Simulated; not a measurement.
# TaS2: the cost of one run

Method: DFT r²SCAN, scalar-relativistic, plane waves, PAW (the target; the first runs use scalar-relativistic PBE).

### 1 The starting structure

Symmetry: P-3m1, No. 164, trigonal system. Conventional cell: a = 3.361 Å, b = 3.361 Å, c = 5.879 Å, α = 90.00°, β = 90.00°, γ = 120.00°. Ta (site symmetry -3m) is surrounded by 6 S at 2.43 Å. S (site symmetry 3m) is surrounded by 3 Ta at 2.43 Å.

Structure file:

```cif
data_structure
_symmetry_space_group_name_H-M 'P 1'
_symmetry_Int_Tables_number 1
_cell_length_a 3.3611
_cell_length_b 3.3611
_cell_length_c 5.8795
_cell_angle_alpha 90.000
_cell_angle_beta 90.000
_cell_angle_gamma 120.000
_cell_volume 57.52
loop_
_atom_site_label
_atom_site_type_symbol
_atom_site_fract_x
_atom_site_fract_y
_atom_site_fract_z
_atom_site_occupancy
Ta1 Ta 0.00000 0.00000 0.00000 1
S1 S 0.33333 0.66667 0.25000 1
S2 S 0.66667 0.33333 0.75000 1
```

Starting moments: Ta 1.00 μB.

### 2 Full relaxation (PBE, 6×6×4 mesh)

input.yaml reads:

```yaml
crystal:
  lattice:
    - [3.3611317775, 0.0, 0.0]
    - [-1.6805658888, 2.9108255048, 0.0]
    - [0.0, 0.0, 5.8794685816]
  atoms:
    - { symbol: Ta, position: [0.0, 0.0, 0.0], spin: 1.0 }
    - { symbol: S, position: [0.3333333333, 0.6666666667, 0.25] }
    - { symbol: S, position: [0.6666666667, 0.3333333333, 0.75] }
basis:
  ecutwfc: 420
  ecutrho_ratio: 4
kpoints:
  mp_grid: { grid: [6, 6, 4] }
hamiltonian:
  xc: pbe
scf:
  occupations: { method: gaussian, width: 0.05 }
output:
  forces: true
  stress: true
  eigenvalues: true
  populations: true
magnetization:
  spin_polarized: true
relax:
  f_tol: 0.03
  max_steps: 60
  cell: { stress_tol: 0.3 }
```

On the command line:

```bash
$ dft run input.yaml --threads 4 --pin off --max-ram 7168MiB --backend cpu --events-out ev --progress --plain --runs-dir out
```

What time and memory should one allow on 4 threads of Arm Neoverse V2, shared host?

About 10 s, with a peak of 0.36 GiB.
